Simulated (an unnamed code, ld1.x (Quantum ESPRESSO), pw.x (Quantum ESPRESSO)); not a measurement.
## What a changed setting does to a pw.x run (fcc Al)

Potential: PAW, ld1.x (Quantum ESPRESSO) 7.5, PBE; core [Ne], reference 3s2 3p1; waves: 3s (bound): rcut 1.50, rcutus 1.95 bohr; 3s channel at 1.5 Ry: rcut 1.50, rcutus 1.95 bohr; 3p (bound): rcut 1.75, rcutus 2.00 bohr; 3p channel at 0.35 Ry: rcut 1.75, rcutus 2.00 bohr; 3d channel at 0.3 Ry: rcut 1.55, rcutus 1.75 bohr; 3d channel at 2.85 Ry: rcut 1.55, rcutus 1.75 bohr; local part: all-electron potential smoothed inside 1.60 bohr (lloc = -1); core correction: Bessel-smoothed model core inside 1.35 bohr; augmentation: PSQ, radius 1.65 bohr.

The reference run (k-mesh 14³, cutoffs 40/320 Ry, Fermi–Dirac 0.01 Ry, mixing_beta 0.4, conv_thr 1e-9, no spin) gives -0.12 GPa at 16.527 Å³/atom, where all-electron LAPW gives -0.17 GPa. This run, with its own iteration cap, changes ecutwfc to 3, a wrong or extreme entry chosen on purpose.

```
&control
  calculation='scf', prefix='x', pseudo_dir='./', outdir='./tmp', tstress=.true., disk_io='none'
/
&system
  ibrav=0, nat=1, ntyp=1, ecutwfc=3, ecutrho=320, nbnd=8,
  occupations='smearing', smearing='fd', degauss=0.01
/
&electrons
  conv_thr=1e-09, mixing_beta=0.4, electron_maxstep=70
/
ATOMIC_SPECIES
Al 1.0 Al.UPF
CELL_PARAMETERS angstrom
  0.00000000 2.02172157 2.02172157
  2.02172157 0.00000000 2.02172157
  2.02172157 2.02172157 0.00000000
ATOMIC_POSITIONS crystal
Al 0.0000 0.0000 0.0000
K_POINTS automatic
14 14 14 0 0 0
```

```bash
pw.x < Al.scf.in > Al.scf.out
```

Q: How does the run end?

A: It stops with "memory_report: more bands than PWs!".

```
Message from routine setup:
     using ibrav=0 with symmetry is DISCOURAGED, use correct ibrav instead
     lattice parameter (alat)  =       5.4030  a.u.
     unit-cell volume          =     111.5297 (a.u.)^3
     number of electrons       =         3.00
     number of Kohn-Sham states=            8
     kinetic-energy cutoff     =       3.0000  Ry
     charge density cutoff     =     320.0000  Ry
     scf convergence threshold =      1.0E-09
     Exchange-correlation= SLA  PW   PBX  PBC
     number of k points=   104  Fermi-Dirac smearing, width (Ry)=  0.0100
     Error in routine memory_report (1):
     more bands than PWs!
```

The run took about 0.7 s on one core of a shared host (Intel(R) Xeon(R) Platinum 8488C, 192 threads, 1488 GiB, load 88).
